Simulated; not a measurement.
Theory: DFT PBE, scalar-relativistic, plane waves, PAW. All cells share a 420 eV cutoff and Γ-centred k meshes spaced about 0.3 Å⁻¹ or finer (0.25 for metals, 2π included). Collinear spin where magnetic atoms keep a moment.

Temperature and zero-point effects are left out.

Two relaxed structures of Mn2VO3:

A. (opposed, unequal moments up to 3.7 μB)

```yaml
crystal:
  lattice:
    - [2.94305, 0.00000, 0.00000]
    - [0.00000, 2.94305, 0.00000]
    - [0.00000, 0.00000, 7.80297]
  atoms:
    - { symbol: Mn, position: [0.00000, 0.00000, 0.30832] }
    - { symbol: Mn, position: [0.00000, 0.00000, 0.69168] }
    - { symbol: V, position: [0.50000, 0.50000, 0.00000] }
    - { symbol: O, position: [0.50000, 0.50000, 0.27164] }
    - { symbol: O, position: [0.50000, 0.50000, 0.72836] }
    - { symbol: O, position: [0.00000, 0.00000, 0.00000] }
```

B. (opposed, unequal moments up to 2.5 μB)

```yaml
crystal:
  lattice:
    - [3.88750, 0.00000, 0.00000]
    - [0.00000, 3.88750, 0.00000]
    - [0.00000, 0.00000, 3.97831]
  atoms:
    - { symbol: Mn, position: [0.00000, 0.50000, 0.00000] }
    - { symbol: Mn, position: [0.50000, 0.00000, 0.00000] }
    - { symbol: V, position: [0.00000, 0.00000, 0.50000] }
    - { symbol: O, position: [0.50000, 0.50000, 0.00000] }
    - { symbol: O, position: [0.00000, 0.50000, 0.50000] }
    - { symbol: O, position: [0.50000, 0.00000, 0.50000] }
```

Question: Which is lower in energy, and by how much?

Answer: B is lower, by 205 meV/atom. A has space group P4/mmm (No. 123), 11.3 Å³/atom and no gap on its mesh; B has space group P4/mmm (No. 123), 10.0 Å³/atom and no gap. Counting O atoms around Mn and V (those within 1.25 times the shortest such distance or 1.15 times the sum of covalent radii; a plus sign parts nearer from farther groups), A has Mn 4+1, V 6 and B has Mn 4, V 4. The denser one is the lower, and pressure would at first widen the difference. In A, around Mn lie 4 O at 2.10 Å, 1 O at 2.41 Å, 5 Mn at 2.94–2.99 Å and 4 V at 3.18 Å; around V lie 6 O at 2.08–2.12 Å, 4 V at 2.94 Å and 8 Mn at 3.18 Å; around O on a site of symmetry 4mm lie 4 Mn at 2.10 Å and 1 V at 2.12 Å; 1 more site not described. In B, Mn is surrounded by 4 O at 1.94–1.99 Å, 4 Mn at 2.75 Å and 4 V at 2.78 Å; around V lie 4 O at 1.94 Å and 8 Mn at 2.78 Å; O on a site of symmetry 4/mmm has 4 Mn at 1.94 Å; 1 more site not described. Both come from trial cells of a structure search.

No Hubbard U is applied to the open shell of Mn and V. Another magnetic order may lie lower. In such compounds a missing gap is often an artefact of a semilocal functional without U, since the open shell pins the Fermi level. Cells relaxed within their symmetry can be saddle points.

Wall-clock times, where recorded: PBE cell relaxation (2 runs, 6 atoms), 3.4 to 4.3 min each on one thread; PBE phonon run, 30 min on 3 threads. They ran on Intel Xeon at 2.7 GHz. Launch command of the longest: `dft run input.yaml --threads 3 --pin off --max-ram 7680MiB --backend cpu --events-out ev --progress --plain --runs-dir out`. Each time covers all that its run computed. The hosts were shared with other jobs. The program was a development build.
